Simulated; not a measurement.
# Band table of BaCd

```
Ba Cd
1.0
     3.94718    0.00000    0.00000
     0.00000    3.94718    0.00000
     0.00000    0.00000    3.94718
Ba Cd
1 1
Direct
  0.00000 0.00000 0.00000
  0.50000 0.50000 0.50000
```

The base volume is that of a database entry, with shape and atoms relaxed on PAW files at held volume, so it needn't be at zero pressure; the structure needn't be the stable phase, at rest or compressed.

Computed with an electronic-structure code; functional PBE, scalar-relativistic. Settings: a Γ-centred 9×9×9 k mesh, Fermi–Dirac smearing of 0.05 eV, no spin polarisation. Methods: LAPW: all electrons, basis error target 1 meV/atom.

This run: volume at 0.8 of the series' base cell.

Spin–orbit coupling is left out, which matters for the heavy atoms.

Path points, in fractions of the reciprocal vectors: Γ (0.000, 0.000, 0.000), X (0.000, 0.500, 0.000), M (0.500, 0.500, 0.000), R (0.500, 0.500, 0.500). The distance column jumps between branches of the path. Levels in eV from the Fermi level; bands 15 to 27, counted from the lowest band of the run. The gap is zero, the pressure 7.50 GPa.

```
# k(1/Å) point b15 b16 b17 b18 b19 b20 b21 b22 b23 b24 b25 b26 b27
0.000 Γ -13.03 -13.03 -13.03 -8.87 -8.87 -8.69 -8.69 -8.69 -5.57 0.57 0.57 4.16 4.16
0.133 - -13.10 -13.03 -13.03 -8.87 -8.85 -8.69 -8.69 -8.69 -5.45 0.59 0.60 3.79 3.79
0.265 - -13.29 -13.02 -13.02 -8.86 -8.81 -8.69 -8.68 -8.68 -5.13 0.55 0.65 3.16 3.16
0.398 - -13.52 -13.01 -13.01 -8.85 -8.74 -8.68 -8.67 -8.67 -4.65 0.13 0.74 2.56 2.56
0.531 - -13.74 -13.00 -13.00 -8.84 -8.68 -8.68 -8.66 -8.66 -4.04 -0.65 0.83 2.10 2.10
0.663 - -13.89 -12.99 -12.99 -8.84 -8.68 -8.65 -8.65 -8.63 -3.37 -1.50 0.91 1.80 1.80
0.796 X -13.95 -12.99 -12.99 -8.83 -8.68 -8.64 -8.64 -8.62 -2.87 -2.07 0.94 1.70 1.70
0.929 - -13.93 -13.04 -12.98 -8.82 -8.68 -8.66 -8.65 -8.62 -2.93 -1.93 1.05 1.61 1.78
1.061 - -13.89 -13.19 -12.96 -8.80 -8.70 -8.70 -8.67 -8.61 -3.09 -1.54 1.34 1.40 2.00
1.194 - -13.84 -13.38 -12.92 -8.78 -8.75 -8.72 -8.71 -8.59 -3.31 -0.97 1.20 1.72 2.35
1.327 - -13.79 -13.56 -12.89 -8.79 -8.77 -8.75 -8.74 -8.57 -3.52 -0.31 1.05 1.90 2.81
1.459 - -13.75 -13.69 -12.87 -8.82 -8.77 -8.77 -8.76 -8.55 -3.67 0.38 0.97 1.65 3.31
1.592 M -13.73 -13.73 -12.86 -8.83 -8.77 -8.77 -8.77 -8.54 -3.72 0.94 0.94 1.20 3.60
1.779 - -13.71 -13.69 -12.88 -8.81 -8.77 -8.77 -8.75 -8.56 -3.63 0.13 0.97 1.84 3.19
1.967 - -13.64 -13.57 -12.92 -8.78 -8.76 -8.75 -8.70 -8.61 -3.57 -0.44 1.01 2.06 2.73
2.155 - -13.49 -13.41 -12.97 -8.80 -8.73 -8.71 -8.69 -8.66 -4.00 -0.14 0.97 1.87 2.62
2.342 - -13.30 -13.23 -13.01 -8.83 -8.77 -8.71 -8.69 -8.66 -4.74 0.53 0.81 2.00 2.93
2.530 - -13.11 -13.09 -13.03 -8.86 -8.84 -8.70 -8.69 -8.68 -5.34 0.61 0.64 3.18 3.59
2.717 Γ -13.03 -13.03 -13.03 -8.87 -8.87 -8.69 -8.69 -8.69 -5.57 0.57 0.57 4.16 4.16
2.947 - -13.12 -13.08 -13.08 -8.84 -8.84 -8.69 -8.69 -8.67 -5.23 0.66 0.66 2.82 3.71
3.177 - -13.29 -13.21 -13.21 -8.78 -8.78 -8.69 -8.69 -8.69 -4.41 0.83 0.83 1.57 2.80
3.407 - -13.43 -13.37 -13.37 -8.75 -8.72 -8.72 -8.66 -8.66 -3.64 0.36 0.36 1.51 2.79
3.636 - -13.53 -13.52 -13.52 -8.77 -8.67 -8.67 -8.60 -8.60 -3.13 -0.58 -0.58 1.99 3.80
3.866 - -13.63 -13.63 -13.62 -8.68 -8.63 -8.63 -8.55 -8.55 -2.50 -1.30 -1.30 0.36 5.17
4.096 R -13.67 -13.67 -13.67 -8.62 -8.62 -8.62 -8.53 -8.53 -1.56 -1.56 -1.56 -1.14 6.17
4.284 - -13.68 -13.62 -13.62 -8.66 -8.64 -8.62 -8.56 -8.54 -2.35 -1.40 -1.34 0.01 5.22
4.471 - -13.71 -13.51 -13.49 -8.74 -8.69 -8.63 -8.62 -8.56 -2.93 -0.97 -0.84 1.65 3.90
4.659 - -13.77 -13.34 -13.32 -8.79 -8.72 -8.70 -8.63 -8.58 -3.18 -0.60 -0.30 2.71 3.22
4.846 - -13.85 -13.17 -13.15 -8.77 -8.76 -8.72 -8.64 -8.60 -3.15 -1.12 0.52 1.76 2.92
5.034 - -13.92 -13.04 -13.03 -8.82 -8.69 -8.69 -8.64 -8.61 -2.97 -1.79 1.15 1.31 2.06
5.222 X -13.95 -12.99 -12.99 -8.83 -8.68 -8.64 -8.64 -8.62 -2.87 -2.07 0.94 1.70 1.70
6.347 R -13.67 -13.67 -13.67 -8.62 -8.62 -8.62 -8.53 -8.53 -1.56 -1.56 -1.56 -1.14 6.17
6.480 - -13.67 -13.67 -13.62 -8.63 -8.63 -8.63 -8.55 -8.53 -2.13 -1.44 -1.44 -0.42 5.33
6.612 - -13.68 -13.68 -13.48 -8.66 -8.66 -8.66 -8.59 -8.53 -2.72 -1.12 -1.12 0.61 4.06
6.745 - -13.70 -13.70 -13.29 -8.71 -8.70 -8.70 -8.65 -8.53 -3.17 -0.62 -0.62 1.77 2.89
6.878 - -13.72 -13.72 -13.08 -8.76 -8.74 -8.74 -8.71 -8.54 -3.48 0.01 0.01 1.98 3.01
7.010 - -13.73 -13.73 -12.92 -8.81 -8.76 -8.76 -8.76 -8.54 -3.66 0.63 0.63 1.40 3.94
7.143 M -13.73 -13.73 -12.86 -8.83 -8.77 -8.77 -8.77 -8.54 -3.72 0.94 0.94 1.20 3.60
```

Run time: the run behind this (2 atoms in its input) took 14 s of wall time on one thread of Intel Xeon Platinum 8259CL (Skylake/Cascade Lake), with a peak memory of 0.47 GiB. Command: `dft run input.yaml --threads 1 --pin off --max-ram 2048MiB --backend cpu --events-out ev --progress --plain --runs-dir out`. The host was shared, and the program was a development build.
